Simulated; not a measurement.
Computed with DFT PBE, scalar-relativistic, plane waves, PAW. Settings: cutoff 420 eV, Γ-centred meshes spaced at most about 0.3 Å⁻¹, and about 0.25 Å⁻¹ or finer for metals (2π included), Gaussian smearing. No spin polarisation in the final relaxations.

These are static total energies at zero pressure.

Two forms of TaAl₃N₄ were relaxed alike.

A.

```
CELL_PARAMETERS angstrom
4.52378 0.00000 0.00000
0.00000 4.52378 0.00000
0.00000 0.00000 4.52378
ATOMIC_POSITIONS crystal
Ta 0.00000 0.00000 0.00000
Al 0.00000 0.50000 0.50000
Al 0.50000 0.00000 0.50000
Al 0.50000 0.50000 0.00000
N 0.25775 0.25775 0.74225
N 0.25775 0.74225 0.25775
N 0.74225 0.25775 0.25775
N 0.74225 0.74225 0.74225
```

B.

```
CELL_PARAMETERS angstrom
5.75391 0.00000 0.00000
-2.87695 4.98303 0.00000
0.00000 0.00000 2.69621
ATOMIC_POSITIONS crystal
Ta 0.33333 0.66667 0.50000
Al 0.82670 0.65340 0.50000
Al 0.82670 0.17330 0.50000
Al 0.34660 0.17330 0.50000
N 0.16338 0.83662 0.00000
N 0.16338 0.32676 0.00000
N 0.67324 0.83662 0.00000
N 0.66667 0.33333 0.00000
```

**Question.** Which would you expect to be lower, and how large is the difference?

**Answer.** A is lower, by 285 meV/atom. A has Ta and Al ordered on zinc blende sites, space group P-43m (No. 215), 11.6 Å³/atom and no gap on its mesh; B has Ta and Al ordered on tungsten carbide sites, space group P-6m2 (No. 187), 9.7 Å³/atom and no gap. Counting N atoms around Al and Ta (those within 1.25 times the shortest such distance or 1.15 times the sum of covalent radii), A has Ta 4, Al 4 and B has Ta 6, Al 6. The lower one is the more open, so pressure narrows the difference. In A, around Ta lie 4 N at 2.02 Å and 12 Al at 3.20 Å; Al has 4 N at 1.94 Å, 4 Ta at 3.20 Å and 8 Al at 3.20 Å; N has 3 Al at 1.94 Å and 1 Ta at 2.02 Å. In B, Ta is surrounded by 6 N at 2.16 Å, 2 Ta at 2.70 Å and 6 Al at 2.88 Å; Al is surrounded by 6 N at 2.09–2.15 Å, 4 Al at 2.70–2.76 Å and 2 Ta at 2.88 Å; around N on a site of symmetry mm2 lie 4 Al at 2.15 Å and 2 Ta at 2.16 Å; 1 more site not described. Both come from invented guesses. A third cell relaxed alike, in P-3m1, lies 104 meV/atom below the lower of the two.

Spin–orbit coupling, which can matter for Ta, is left out. A magnetic state wasn't ruled out in cells without spin, among them P-43m. With atoms moved at random, P-43m came back. Other cells relaxed within their symmetry can be saddle points.

Time and hardware: 3 of the runs behind this (PBE cell relaxation; inputs of 8 atoms) took 60 s to 5.1 min of wall time each, on one thread of Intel Xeon at 2.5 GHz (Skylake/Cascade Lake). Launch command: `dft run input.yaml --threads 1 --pin off --max-ram 2560MiB --backend cpu --events-out ev --progress --plain --runs-dir out`. The hosts were shared with other jobs. The program was a development build.
